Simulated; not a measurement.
**PbSe (Clausthalite, Fm-3m) under biaxial strain in the (001) plane**

Wanted: the shifts of the zone-centre modes of PbSe (Clausthalite, Fm-3m) with strain.

Main program and level: unnamed code; DFT LDA, scalar-relativistic, plane waves, PAW; PAW set soft_1.

## (1) The structure

Symmetry: Fm-3m, No. 225, cubic system. Conventional cell: a = 6.121 Å, b = 6.121 Å, c = 6.121 Å, α = 90.00°, β = 90.00°, γ = 90.00°. Se has 6 Pb at 3.06 Å nearest. Nearest to Pb lie 6 Se at 3.06 Å. Farther neighbours and most contacts between anions are not listed.

## (2) Bringing the structure to rest

The cell and atoms are relaxed, since residual forces and stress would shift the frequencies.

input.yaml reads:

```yaml
crystal:
  lattice:
    - [0.0, 3.06065, 3.06065]
    - [3.06065, 0.0, 3.06065]
    - [3.06065, 3.06065, 0.0]
  atoms:
    - { symbol: Se, position: [0.5, 0.5, 0.5] }
    - { symbol: Pb, position: [0.0, 0.0, 0.0] }
kpoints:
  mp_grid: { grid: [10, 10, 10] }
hamiltonian:
  xc: lda
  pseudopotentials: { kind: paw, paw: { folder: soft_1 }, xc_functional: pbe }
scf:
  occupations: { method: gaussian, width: 0.01 }
output:
  forces: true
  stress: true
  eigenvalues: true
relax:
  adjacent_minimum: "off"
  f_tol: 0.005
  max_steps: 80
  cell: { stress_tol: 0.05 }
```

On the command line:

```sh
$ dft run input.yaml --threads 4 --pin off --max-ram 10240MiB --backend cpu --events-out ev --progress --plain --runs-dir out
```

Numbers of over 12 decimals in the logs are rounded to 6 here.

What it wrote:

```text
Engine: dft, x86_64-unknown-linux-gnu
Pseudopotentials: kind: paw
Pseudopotential: Se, paw, valence charge 16, recommended cutoff 420 eV (normal), soft_1/Se.paw
Pseudopotential: Pb, paw, valence charge 14, recommended cutoff 420 eV (normal), soft_1/Pb.paw
Functional definition: SPW92
  exchange = slater_x
  correlation = pw_c
Crystal: 2 atoms, lattice volume = 57.342 Å³
Basis set: ecut = 420 eV, 1139 PW (Γ)
Bands: 19, of which v1, the nominal top of the filled ones, is band 15 counted from 1 (14 counted from 0)
Symmetry: 48 space group operations
Space group: Fm-3m (ITA 225), of the structure as read, at distance tolerance 3.9e-5 Å
k-points: 47 of 1000
Non-local potential: Se, projectors of the file, l = 0: 2, l = 1: 2, l = 2: 3, l = 3: 1
Non-local potential: Pb, projectors of the file, l = 0: 2, l = 1: 2, l = 2: 2, l = 3: 1
PAW form: soft (Blöchl's): semilocal exchange-correlation on the pseudo side does not see the compensation charge
PAW frozen core: Se, regenerated for the run's functional, and the local potential with it (the file was generated under x = pbe(κ = 0.804, μ = 0.219515), c = pbe(β = 0.066725))
PAW frozen core: Pb, regenerated for the run's functional, and the local potential with it (the file was generated under x = pbe(κ = 0.804, μ = 0.219515), c = pbe(β = 0.066725))
PAW one-centre angular grid: Se, 590 points (default); XC on 64 Gauss nodes
PAW one-centre angular grid: Pb, 590 points (default); XC on 64 Gauss nodes
Initial density: superposition of atomic densities (chi_scale 0.1, normalization cell, long waves kept (reshape's long-wave potential 0.00 eV rms))
Initial wavefunctions: pseudopotential atomic-orbital guess
Functional: x = slater, c = lda
SCF iter   1: F=—  HF=-16988.541381 eV  |F-HF|=—  |Δ(HF+E_count)|=         —  Δρ=2.02e-2  dr2=3.73e-1  ethr=3.10e-3  ⟨swp⟩=6.9  Hψ=4477  notcnv=0
preconditioner: auto → none  [insulator: Δε(μ)=0.396 eV  Ē_g=15.143 eV  σ=0.010 eV  W_gap=1.00  n_scr=14 (ndim 8)  ℏωp=21.9 eV  f_vac=0.000  D(μ)=0.00/eV (n_scr^D=0)  ε∞_Penn≈3.1]
SCF iter   2: F=—  HF=-16988.459046 eV  |F-HF|=—  |Δ(HF+E_count)|=   8.23e-2  Δρ=9.71e-3  dr2=8.27e-2  ethr=1.24e-3  ⟨swp⟩=2.0  Hψ=1438  notcnv=0
SCF iter   3: F=—  HF=-16988.437164 eV  |F-HF|=—  |Δ(HF+E_count)|=   2.19e-2  Δρ=9.03e-4  dr2=3.10e-4  ethr=2.76e-4  ⟨swp⟩=2.5  Hψ=1255  notcnv=0
SCF iter   4: F=—  HF=-16988.436968 eV  |F-HF|=—  |Δ(HF+E_count)|=   1.96e-4  Δρ=2.96e-4  dr2=1.93e-5  ethr=1.03e-6  ⟨swp⟩=2.0  Hψ=2034  notcnv=0
SCF iter   5: F=—  HF=-16988.436966 eV  |F-HF|=—  |Δ(HF+E_count)|=   1.94e-6  Δρ=8.78e-5  dr2=2.52e-6  ethr=6.45e-8  ⟨swp⟩=2.0  Hψ=1598  notcnv=0
SCF iter   6: F=-16988.436965 eV  HF=-16988.436965 eV  |F-HF|=2.28e-8  |Δ(HF+E_count)|=   4.07e-7  Δρ=1.97e-5  dr2=6.30e-8  ethr=3.33e-10  ⟨swp⟩=4.3  Hψ=4691  notcnv=0
SCF 1 converged in 6 iterations: F = -16988.436965 eV  dr2 = 6.30e-8
  greatest PAW one-centre occupation: 1.000 electrons in one spin orbital (limit 2), on the Se atom at site 0 (counted from 0), in its partial waves of l = 2
relax step   1: F+E_penalty+E_count = -16988.43696518 eV  Δ(F+E_penalty+E_count) = +0.000e0 eV  max|allowed force component| = 4.240e-30 eV/Å  Δτ_max = 0.0000 Å  P = -2.100 GPa  Ω = 57.342 Å³  (6 SCF iters, dr2 threshold 1.00e-7 eV, accepted)
Crystal: 2 atoms, lattice volume = 53.999 Å³
Basis set: ecut = 420 eV, 1067 PW (Γ)
Initial density: handed on by an earlier stage of this run
Initial wavefunctions: those handed on with the density
iter 1 solved again at ethr=4.56e-6 eV; its pass at ethr=3.10e-3 eV (dr2=1.37e-3 eV) is discarded
SCF iter   1: F=—  HF=-16988.448495 eV  |F-HF|=—  |Δ(HF+E_count)|=         —  Δρ=1.33e-3  dr2=1.29e-3  ethr=4.56e-6  ⟨swp⟩=2.5  Hψ=6004  notcnv=0
preconditioner: auto → none  [insulator: Δε(μ)=0.017 eV  Ē_g=15.415 eV  σ=0.010 eV  W_gap=0.77  n_scr=14 (ndim 8)  ℏωp=22.6 eV  f_vac=0.009  D(μ)=0.44/eV (n_scr^D=0)  ε∞_Penn≈3.1]
SCF iter   2: F=—  HF=-16988.448202 eV  |F-HF|=—  |Δ(HF+E_count)|=   2.93e-4  Δρ=6.54e-4  dr2=2.88e-4  ethr=4.31e-6  ⟨swp⟩=2.0  Hψ=1108  notcnv=0
SCF iter   3: F=—  HF=-16988.448141 eV  |F-HF|=—  |Δ(HF+E_count)|=   6.18e-5  Δρ=9.21e-5  dr2=2.66e-6  ethr=9.59e-7  ⟨swp⟩=2.0  Hψ=1265  notcnv=0
SCF iter   4: F=—  HF=-16988.448138 eV  |F-HF|=—  |Δ(HF+E_count)|=   2.90e-6  Δρ=3.11e-5  dr2=1.72e-7  ethr=8.88e-9  ⟨swp⟩=2.0  Hψ=1598  notcnv=0
iter 5 did not close the SCF: its close was put off for the readings that it lacked (scf_convergence_deferred on its scf_iter line)
SCF iter   5: F=-16988.448138 eV  HF=-16988.448138 eV  |F-HF|=3.79e-9  |Δ(HF+E_count)|=   2.03e-8  Δρ=3.08e-6  dr2=2.77e-9  ethr=5.72e-10  ⟨swp⟩=2.0  Hψ=1598  notcnv=0
SCF iter   6: F=-16988.448138 eV  HF=-16988.448138 eV  |F-HF|=2.58e-10  |Δ(HF+E_count)|=   1.92e-9  Δρ=8.12e-7  dr2=3.59e-10  ethr=9.23e-12  ⟨swp⟩=1.0  Hψ=2697  notcnv=0
SCF 2 converged in 6 iterations: F = -16988.448138 eV  dr2 = 3.59e-10
relax step   2: F+E_penalty+E_count = -16988.44813767 eV  Δ(F+E_penalty+E_count) = -1.117e-2 eV  max|allowed force component| = 1.972e-29 eV/Å  Δτ_max = 0.0000 Å  P = +1.199 GPa  Ω = 53.999 Å³  energy of the carried Pulay correction = +5.148e-4 eV  (6 SCF iters, dr2 threshold 2.00e-7 eV, accepted)
Crystal: 2 atoms, lattice volume = 55.168 Å³
iter 1 solved again at ethr=8.09e-7 eV; its pass at ethr=3.10e-3 eV (dr2=2.43e-4 eV) is discarded
SCF iter   1: F=—  HF=-16988.452308 eV  |F-HF|=—  |Δ(HF+E_count)|=         —  Δρ=5.00e-4  dr2=1.90e-4  ethr=8.09e-7  ⟨swp⟩=2.5  Hψ=6151  notcnv=0
preconditioner: auto → none  [insulator: Δε(μ)=0.059 eV  Ē_g=15.321 eV  σ=0.010 eV  W_gap=1.00  n_scr=14 (ndim 8)  ℏωp=22.4 eV  f_vac=0.016  D(μ)=0.00/eV (n_scr^D=0)  ε∞_Penn≈3.1]
SCF iter   2: F=—  HF=-16988.452265 eV  |F-HF|=—  |Δ(HF+E_count)|=   4.29e-5  Δρ=2.44e-4  dr2=3.25e-5  ethr=6.34e-7  ⟨swp⟩=2.0  Hψ=1240  notcnv=0
SCF iter   3: F=—  HF=-16988.452261 eV  |F-HF|=—  |Δ(HF+E_count)|=   4.26e-6  Δρ=1.05e-4  dr2=6.91e-6  ethr=1.08e-7  ⟨swp⟩=2.9  Hψ=1590  notcnv=0
SCF iter   4: F=-16988.452260 eV  HF=-16988.452260 eV  |F-HF|=3.82e-10  |Δ(HF+E_count)|=   8.38e-7  Δρ=1.61e-5  dr2=5.73e-8  ethr=6.67e-10  ⟨swp⟩=4.4  Hψ=4208  notcnv=0
SCF 3 converged in 4 iterations: F = -16988.452260 eV  dr2 = 5.73e-8
relax step   3: F+E_penalty+E_count = -16988.45225967 eV  Δ(F+E_penalty+E_count) = -4.122e-3 eV  max|allowed force component| = 1.512e-30 eV/Å  Δτ_max = 0.0000 Å  P = -0.031 GPa  Ω = 55.168 Å³  energy of the carried Pulay correction = +3.297e-4 eV  (4 SCF iters, dr2 threshold 2.00e-7 eV, accepted)
Initial wavefunctions: pseudopotential atomic-orbital guess (no wavefunctions were taken with the density)
iter 1 solved again at ethr=5.82e-8 eV; its pass at ethr=3.10e-3 eV (dr2=1.74e-5 eV) is discarded
SCF iter   1: F=—  HF=-16988.451942 eV  |F-HF|=—  |Δ(HF+E_count)|=         —  Δρ=4.30e-5  dr2=1.65e-7  ethr=5.82e-8  ⟨swp⟩=3.5  Hψ=7317  notcnv=0
preconditioner: auto → none  [insulator: Δε(μ)=0.058 eV  Ē_g=15.325 eV  σ=0.010 eV  W_gap=1.00  n_scr=14 (ndim 8)  ℏωp=22.4 eV  f_vac=0.016  D(μ)=0.00/eV (n_scr^D=0)  ε∞_Penn≈3.1]
SCF iter   2: F=—  HF=-16988.451942 eV  |F-HF|=—  |Δ(HF+E_count)|=   3.83e-7  Δρ=2.13e-5  dr2=3.99e-8  ethr=5.49e-10  ⟨swp⟩=2.0  Hψ=1595  notcnv=0
SCF iter   3: F=—  HF=-16988.451942 eV  |F-HF|=—  |Δ(HF+E_count)|=   3.04e-8  Δρ=4.88e-6  dr2=8.13e-9  ethr=1.33e-10  ⟨swp⟩=2.1  Hψ=1113  notcnv=0
SCF iter   4: F=—  HF=-16988.451942 eV  |F-HF|=—  |Δ(HF+E_count)|=  6.33e-10  Δρ=1.29e-6  dr2=1.03e-9  ethr=2.71e-11  ⟨swp⟩=2.8  Hψ=1532  notcnv=0
SCF iter   5: F=-16988.451942 eV  HF=-16988.451942 eV  |F-HF|=1.09e-11  |Δ(HF+E_count)|=  3.06e-10  Δρ=2.67e-7  dr2=1.83e-11  ethr=1.00e-12  ⟨swp⟩=4.9  Hψ=4870  notcnv=0
SCF 4 converged in 5 iterations: F = -16988.451942 eV  dr2 = 1.83e-11
relax step   4: F+E_penalty+E_count = -16988.45194164 eV  Δ(F+E_penalty+E_count) = +3.180e-4 eV  max|allowed force component| = 2.627e-30 eV/Å  Δτ_max = 0.0000 Å  P = -0.033 GPa  Ω = 55.168 Å³  stress off target by 3.26e-2 GPa  SCF on the basis re-selected at this cell (its energy is not comparable with the rows above)  (5 SCF iters)
basis re-selected at this cell: Δ(F+E_penalty+E_count) = +3.180e-4 eV, ΔP = -0.001 GPa vs the last step (what re-selecting the basis moved, of the pressure what is left beyond the Pulay correction that the steps carried, after the strain that the cell walked since its last selection, with what the two solves' SCF thresholds leave and, on support functions, any second-order correction that the steps lacked; it is no m [...]
SCF converged after 5 iterations
Free energy (F): -16988.451942 eV
Harris-Foulkes:  -16988.451942 eV  (|F-HF|=1.09e-11)
Internal energy: -16988.451942 eV  (E = F + TS)
E sigma→0 (E₀):  -16988.451942 eV
Fermi energy:    9.288013 eV
--- Per-component energies (eV) ---
  E_band       = -423.557680
  E_kinetic    = 404.605412
  E_local      = -3666.318028  (includes V_loc(G=0)·N_el)
  E_nonlocal   = -40.968611
  E_hartree    = 1786.495416
  E_xc         = -290.401987
  E_vxc        = -230.887854  (∫ρ·V_xc dr)
  E_paw        = -12133.242461  (= ΣΔE_a)
  E_vpaw       = -462.978955  (= ΣTr[D̂ρ^β])
  E_aug_tail   = -0.000354  (compensation charges beyond the density's cutoff)
  E_ewald      = -3050.761064
  E_core_change = 2.139736  (= ΣΔE_core)
  E_smearing   = -0.000000  (= −TS)
  E_closure    = 0.000000  (closes the sum)
  Σ components = -16988.451942   (vs F -16988.451942, Δ=0.00e0)
--- Forces (eV/Å), atoms counted from 1 ---
  atom   1  Se    -0.00000000     0.00000000    -0.00000000
  atom   2  Pb    -0.00000000     0.00000000     0.00000000
  max |Σ_I F_I| component: 5.26e-30 eV/Å
--- Stress (GPa, compression-positive) ---
       -0.032648      -0.000000      -0.000000
       -0.000000      -0.032648      -0.000000
       -0.000000      -0.000000      -0.032648
  P = ⅓ Tr σ = -0.0326 GPa (-0.326 kbar)
--- Band table (eV; the first three rows and the last of 47) ---
  k-point 0: bands = [... 11 lower, 2.8590, 7.2143, 7.2143, 7.2143, 13.9346, 13.9346, 13.9346, 15.6754]
  k-point 1: bands = [... 11 lower, 2.5700, 7.2432, 7.2432, 7.4195, 13.1387, 13.4451, 13.4451, 15.4965]
  k-point 2: bands = [... 11 lower, 1.8774, 7.3292, 7.3292, 7.8706, 11.8747, 12.5163, 12.5163, 15.4695]
  k-point 46: bands = [... 11 lower, 1.0245, 4.4480, 5.0020, 7.9898, 11.4909, 13.7529, 14.5167, 16.2368]
--- Relaxed structure (3 steps of the walk, 3 accepted, 1 SCFs on fresh bases) ---
  F+E_penalty+E_count = -16988.45194164 eV   max|allowed force component| = 2.627e-30 eV/Å   (the final SCF, on the basis selected at the relaxed cell)
  cell:  # Å, volume = 55.1677 Å³
    - [0, 3.021470, 3.021470]
    - [3.021470, 0, 3.021470]
    - [3.021470, 3.021470, 0]
  atoms:
    - { symbol: Se, position: [0.5, 0.5, 0.5] }
    - { symbol: Pb, position: [0, 0, 0] }
```

Wall time 9.1 s (4 threads of AMD EPYC (Zen 3), shared host); peak memory 0.4 GiB; 22 s of CPU time.

Relaxation path:

```csv
step,energy less that of the first step (eV),largest force component (eV/Å),pressure (GPa),volume (Å³)
1,0.0000,0.0000,-2.10,57.34
2,-0.0112,0.0000,1.20,54.00
3,-0.0153,0.0000,-0.03,55.17
4*,-0.0150,0.0000,-0.03,55.17
```

Relaxation steps marked * repeat the geometry before them on a plane-wave basis chosen anew for their cell, so energy and pressure can jump there.

The run keeps the 48 symmetry operations that it works with, so distortions that break them were not tested.

```csv
"conventional cell, symmetrised",before,after,change
a (Å),6.121,6.043,-1.3 %
b (Å),6.121,6.043,-1.3 %
c (Å),6.121,6.043,-1.3 %
volume (Å³/atom),28.67,27.58,-3.8 %
```

The relaxed structure:

```xyz
2
Lattice="0.0000 3.0215 3.0215 3.0215 0.0000 3.0215 3.0215 3.0215 0.0000" Properties=species:S:1:pos:R:3 pbc="T T T"
Se    3.0215    3.0215    3.0215
Pb    0.0000    0.0000    0.0000
```

This step gave:

```
pressure          : -0.03265 GPa
volume per atom   : 27.58 Å³
gap on the k-mesh : 0.05845 eV
```

In this step the volume went from 28.67 to 27.58 Å³/atom.

## (3) Tight relaxation

Phonons need small forces and stress, so the relaxation is finished with tight tolerances on 12×12×12 k points.

input.yaml, the sections that differ from step 2:

```yaml
crystal:
  lattice:
    - [0.0, 3.0214696028, 3.0214696028]
    - [3.0214696028, 0.0, 3.0214696028]
    - [3.0214696028, 3.0214696028, 0.0]
  atoms:
    - { symbol: Se, position: [0.5, 0.5, 0.5] }
    - { symbol: Pb, position: [0.0, 0.0, 0.0] }
kpoints:
  mp_grid: { grid: [12, 12, 12] }
output:
  forces: true
  stress: true
  eigenvalues: true
  write_density: true
  write_potential: true
  elf: true
  volumetric_format: npy
relax:
  adjacent_minimum: "off"
  f_tol: 0.001
  max_steps: 60
  cell: { stress_tol: 0.01 }
# hamiltonian, scf: as in step 2
```

What it wrote:

```text
[...]
Crystal: 2 atoms, lattice volume = 55.168 Å³
Basis set: ecut = 420 eV, 1067 PW (Γ)
Bands: 19, of which v1, the nominal top of the filled ones, is band 15 counted from 1 (14 counted from 0)
Symmetry: 48 space group operations
[...]
k-points: 72 of 1728
[...]
k-point 71: bands = [... 11 lower, 0.9759, 4.7181, 4.7181, 8.4065, 11.0081, 14.1517, 14.1517, 16.9940]
--- Relaxed structure (3 steps of the walk, 3 accepted, 1 SCFs on fresh bases) ---
[...]
cell:  # Å, volume = 55.1400 Å³
    - [0, 3.020964, 3.020964]
    - [3.020964, 0, 3.020964]
    - [3.020964, 3.020964, 0]
  atoms:
    - { symbol: Se, position: [0.500000, 0.500000, 0.500000] }
    - { symbol: Pb, position: [0, 0, 0] }
[key lines of the parts left out:]
SCF converged after 4 iterations
Free energy (F): -16988.451681 eV
Fermi energy:    9.296223 eV
P = ⅓ Tr σ = -0.0001 GPa (-0.001 kbar)
```

The job ended after 11 s (4 threads; peak memory 0.43 GiB; 29 s of CPU time).

Little changed from the start: no atom moved by 0.005 Å and no cell edge by 0.1 %.

This step gave:

```
pressure          : -8.43e-5 GPa
volume per atom   : 27.57 Å³
gap on the k-mesh : 0.05652 eV
```

Valence density in the ac plane of the conventional cell at fractional y = 0.000, with atoms of Se and Pb within 0.2 Å of it. It is the smooth field of the valence electrons, not physical close to the nuclei.

Ten steps, logarithmic in the rise over the least value, from '_' (0 e/Å³) to '@' (45 e/Å³), each cell a mean:
```
++==--..__..::++%%##--..____::==++
==--..______..::==--::..____..::==
::..__________........________..::
__________________________________
__________________________________
....__________..::....________....
--::..______..--====::..____..::--
%%++::..__..--==++++==..____..--##
@@**::..__..--++**++==::____..==%%
**==..____..::==++==--..____..::++
::....______..::----..________..::
..____________......____________..
__________________________________
..______________....____________..
--::..______....::::..________..--
++==::______..==**++::..____..--==
**++--..__..::**@@%%--..____::==++
```
Columns run along a (6.0 Å), rows up along c (6.0 Å), edges of the conventional cell, whose origin can differ from the input's. Atoms in or near the plane, at fractional coordinates: Se at (0.50, 0.00), Se at (0.00, 0.50), Pb at (0.00, 0.00), Pb at (0.50, 0.50).

Electrostatic potential energy in the ac plane of the conventional cell at fractional y = 0.000, with atoms of Se and Pb within 0.2 Å of it. With pseudopotentials it is smooth inside the atoms' cores, unlike the true potential.

Ten even steps from '0' (-32 eV) to '9' (13 eV), each cell a mean:
```
00279857985798500
01589975556899720
46899997678999875
88999999999999998
99999998889999999
78999986457899987
55799851003799865
96589720000589758
97589710100489659
85699830001689757
56899873125899975
88999988778999998
99999999999999999
78999999889999987
13799986557999852
00389865765898610
10179858995798400
```
Columns run along a (6.0 Å; values clipped at the 3rd and 97th percentile), rows up along c (6.0 Å), edges of the conventional cell, whose origin can differ from the input's. Atoms in or near the plane, at fractional coordinates: Se at (0.50, 0.00), Se at (0.00, 0.50), Pb at (0.00, 0.00), Pb at (0.50, 0.50).

ELF in the ac plane of the conventional cell at fractional y = 0.000, with atoms of Se and Pb within 0.2 Å of it. It is the smooth field of the valence electrons, not physical close to the nuclei.

Ten even steps from '_' (0.02) to '@' (0.77), each cell a mean:
```
__::++--==%%@@##--++@@@@++--====..
--++++----##@@@@%%@@@@%%==::==++==
++==--::::++%%@@@@@@%%**--..::====
----::..__::==++****++--..__..::--
**++==::__..::------::..__..--==++
@@@@%%==..::--==++====::..--**%%@@
%%@@@@##----++++--==++==::++%%@@@@
--##@@%%----++::__..====--**@@@@++
..**@@%%====++..____--++--**@@%%--
**%%@@##----++--..::++==--++@@@@##
@@@@@@**::::==++++++++--::==%%@@@@
%%##**--....::--==----::..::++##%%
==--::..__..::--==----..____::--==
==--::....--**##%%%%##==::..::----
++++==::::**@@@@@@@@@@%%==::--++++
..--++----##@@%%**##@@@@++--==++::
__..++====%%@@**..--%%@@**--++--__
```
Columns run along a (6.0 Å), rows up along c (6.0 Å), edges of the conventional cell, whose origin can differ from the input's. Atoms in or near the plane, at fractional coordinates: Se at (0.50, 0.00), Se at (0.00, 0.50), Pb at (0.00, 0.00), Pb at (0.50, 0.50).

The forces vanish by symmetry and the pressure is 0.000 GPa, within the tolerances set. The cell now holds 27.57 Å³/atom.

(Part 1 of 2 ends here.)

[Logs are printed without paths, hosts, clocks, repeated set-up lines and the standing remarks that a program may print on its own settings, such as how far it seeks lower states.]

[Hosts, paths, dates, database ids (printed as entryN), source tags and the programs' standing remarks are cut or masked in the printed files.]
